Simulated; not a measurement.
# CeTe2 (UAs2-type structure)

Computed with an electronic-structure code (plane waves, PAW, 500 eV cutoff): r²SCAN, scalar-relativistic, no spin polarisation, 6×6×4 k-mesh, Gaussian smearing of 0.05 eV; PAW files: the program's generated set soft_2.

```
CELL_PARAMETERS angstrom
4.56669 0.00000 0.00000
0.00000 4.56669 0.00000
0.00000 0.00000 8.83332
ATOMIC_POSITIONS crystal
Ce 0.50000 0.00000 0.26392
Ce 0.00000 0.50000 0.73608
Te 0.50000 0.00000 0.63298
Te 0.00000 0.50000 0.36702
Te 0.00000 0.00000 0.00000
Te 0.50000 0.50000 0.00000
```

The compound is reported in the structure type of the start.

Cell and atoms are those of this level's equilibrium.

The cell has space group P4/nmm (read at 0.01 Å). In it the stress is 0.04, 0.04, 0.04, 0.00, 0.00, 0.00 GPa and the largest force component 0.007 eV/Å. Each change below starts from this cell, without further relaxation. Stress is in GPa, positive in compression, in the order xx, yy, zz, yz, xz, xy; energies are counted from the cell above and are free energies with the smearing's entropy, which match forces and stress in a metal.

What happens when atom 1 (Ce) is moved by 0.20 Å along z?

The energy changes by 118.3 meV per cell, and the force on it along the shift is -1.190 eV/Å (−F/u = 5.95 eV/Å²). Stress: -0.08, -0.08, 0.59, 0.00, 0.00, 0.00.
| atom | Fx (eV/Å) | Fy | Fz |
| --- | --- | --- | --- |
| Ce1 | 0.000 | 0.000 | -1.190 |
| Ce2 | 0.000 | 0.000 | 0.116 |
| Te3 | 0.000 | 0.000 | 0.546 |
| Te4 | 0.000 | 0.000 | 0.167 |
| Te5 | 0.000 | 0.000 | 0.180 |
| Te6 | 0.000 | 0.000 | 0.180 |

What stress follows from an engineering strain of 2 % in xz, atoms carried along?

0.08, 0.05, 0.07, 0.00, -0.64, 0.00 GPa; the energy changes by 7.4 meV per cell.
| atom | Fx (eV/Å) | Fy | Fz |
| --- | --- | --- | --- |
| Ce1 | -0.041 | 0.000 | 0.008 |
| Ce2 | 0.041 | 0.000 | -0.008 |
| Te3 | 0.017 | 0.000 | 0.004 |
| Te4 | -0.017 | 0.000 | -0.004 |
| Te5 | 0.032 | 0.000 | -0.005 |
| Te6 | -0.032 | 0.000 | 0.005 |
The change of the stress over the strain gives a clamped-atom stiffness of about 32 GPa for this component.
In a harmonic crystal the energy would rise by V(½Cε² − σ₀ε), with σ₀ the stress of the unstrained cell, = 7.4 meV, which matches.

All atoms and the cell are disturbed at random:
```
CELL_PARAMETERS angstrom
4.45005 -0.00073 -0.02152
-0.00073 4.59420 -0.06722
-0.04162 -0.13003 8.82907
ATOMIC_POSITIONS crystal
Ce 0.50193 0.99883 0.26737
Ce 0.99937 0.50350 0.72916
Te 0.50406 0.99901 0.63223
Te 0.00733 0.49359 0.36439
Te 0.99216 0.00582 0.00321
Te 0.49515 0.49925 0.00365
```
Give the energy change, the stress and the forces.

73.9 meV per cell; stress 2.05, 0.74, 0.91, 0.92, 0.24, 0.01 GPa.
| atom | Fx (eV/Å) | Fy | Fz |
| --- | --- | --- | --- |
| Ce1 | -0.003 | -0.009 | -0.116 |
| Ce2 | 0.013 | -0.057 | 0.352 |
| Te3 | -0.070 | -0.002 | 0.069 |
| Te4 | -0.082 | 0.141 | 0.096 |
| Te5 | 0.132 | -0.167 | -0.242 |
| Te6 | 0.010 | 0.094 | -0.160 |

For elements this heavy, spin–orbit coupling would shift levels and gaps; it isn't included here. Spin polarisation wasn't allowed in this run, so with an open shell this may not be the ground state.

Run times: 4 timed runs behind this (r2SCAN single point; inputs of 6 atoms) needed 15 to 37 s of wall time each, on 4 threads of AMD EPYC 9B45 (Zen 5). Launch command: `dft run input.yaml --threads 4 --pin off --max-ram 8192MiB --backend cpu --events-out ev --progress --plain --runs-dir out`. The hosts were shared with other jobs. The program was a development build.
